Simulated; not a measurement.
Theory: DFT PBE, scalar-relativistic, plane waves, PAW. All cells share a 420 eV cutoff and Γ-centred k meshes spaced at most about 0.3 Å⁻¹ (about 0.25 or finer for metals, 2π included). Collinear spin in cells that started with moments and kept them past the coarse steps, no spin elsewhere.

These are static total energies at zero pressure. All come from trial cells, and lower structures may exist.

Problem. Order these relaxed structures of Co₃Si₄Ru by energy, lowest first, with the energy over the lowest of them.
A.

```xyz
8
Lattice="4.0210 0.0000 0.0000 0.0000 4.0210 0.0000 0.0000 0.0000 5.6207" Properties=species:S:1:pos:R:3 pbc="T T T"
Co    2.0105    2.0105    0.0000
Co    0.0000    0.0000    2.8104
Co    2.0105    2.0105    2.8104
Si    2.0105    0.0000    1.4669
Si    0.0000    2.0105    1.4669
Si    2.0105    0.0000    4.1538
Si    0.0000    2.0105    4.1538
Ru    0.0000    0.0000    0.0000
```

B.

```xyz
8
Lattice="2.8636 0.0000 0.0000 0.0000 2.8636 0.0000 0.0000 0.0000 11.0001" Properties=species:S:1:pos:R:3 pbc="T T T"
Co    0.0000    0.0000    0.0000
Co    0.0000    0.0000    2.6814
Co    0.0000    0.0000    8.3187
Si    1.4318    1.4318    1.3393
Si    1.4318    1.4318    4.0017
Si    1.4318    1.4318    6.9984
Si    1.4318    1.4318    9.6608
Ru    0.0000    0.0000    5.5001
```

Solution. B (0 meV/atom), A (31 meV/atom). Forms: B P4/mmm, moments up to 0.5 μB; A P4/mmm, moments up to 0.6 μB. Counting Si atoms around Co and Ru (those within 1.25 times the shortest such distance or 1.15 times the sum of covalent radii): B has Co 8, Ru 8; A has Co 8, Ru 8.

Another magnetic order may lie lower. Cells relaxed within their symmetry can be saddle points. Some types were kept out of the candidates beforehand, so the set may lack a known form.

Timing: of two of the runs behind this (PBE cell relaxation; inputs of 8 atoms), the shorter took 7 min of wall time and the longer 8 min, on one thread of Arm Neoverse V2. Launch command: `dft run input.yaml --threads 1 --pin off --max-ram 2560MiB --backend cpu --events-out ev --progress --plain --runs-dir out`. The hosts were shared, and the program was a development build.
